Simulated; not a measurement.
A crystal relaxed with r2SCAN in a plane-wave code has space group I4_1/amd:1 (No. 141) and a = 5.838 Å, c = 10.270 Å.

| atom | site | x | y | z |
| --- | --- | --- | --- | --- |
| Xx | 4a | 0.0000 | 0.5000 | 0.2500 |
| S | 8e | 0.0000 | 0.5000 | 0.0237 |
| La | 4b | 0.5000 | 0.0000 | 0.2500 |

The r2SCAN gap is indirect, 0.73 eV (k = (-0.021, -0.464, 0.021) to M), below the direct gap of 1.09 eV at k = (-0.021, -0.464, 0.021). The HSE06 gap is indirect, 1.35 eV (k = (-0.021, -0.464, 0.021) to M), below the direct gap of 1.84 eV at k = (-0.021, -0.464, 0.021). Meshes: r2SCAN 6×6×6, HSE06 4×4×4.

**Question.** Which element is Xx?
A. Au
B. Cu
C. Ag
D. Li

**Answer.** B. Xx is Cu: CuLaS2 as one 8-atom ordering (I4_1/amd) on the rocksalt lattice (it has left that coordination). Cu has 2 S at 2.32 Å; S has 1 Cu at 2.32 Å and 3 La at 2.81–2.93 Å; La has 6 S at 2.81–2.93 Å.

The cell comes from a prototype generator: it can be a known phase or a hypothetical one. Spin polarisation is off.

Spin-orbit coupling is left out.

Where an edge lies off the special points, it is a point of the mesh or the k point where a search put PBE's edge or least direct gap, reused for the other functionals, whose own edges may lie a little apart.

Coordinates of k points refer to the reciprocal vectors of the primitive cell of the runs.

The meshes of the hybrids are coarse, so their gaps aren't converged to the digits shown.

Cost: 6 timed runs behind this (inputs of 8 atoms) took 13 s to 3.3 min of wall time each (median 60 s), on 2 threads of AMD EPYC 7R13 (Zen 3), plus one NVIDIA H100 GPU for 2 of the runs. Of these: PBE band structure, 13 s on 2 threads; HSE06 single point, 2.9 min on one NVIDIA H100 GPU, with 2 threads. The times give a sense of scale, and aren't a controlled comparison. The hosts were shared, and the program was a development build.
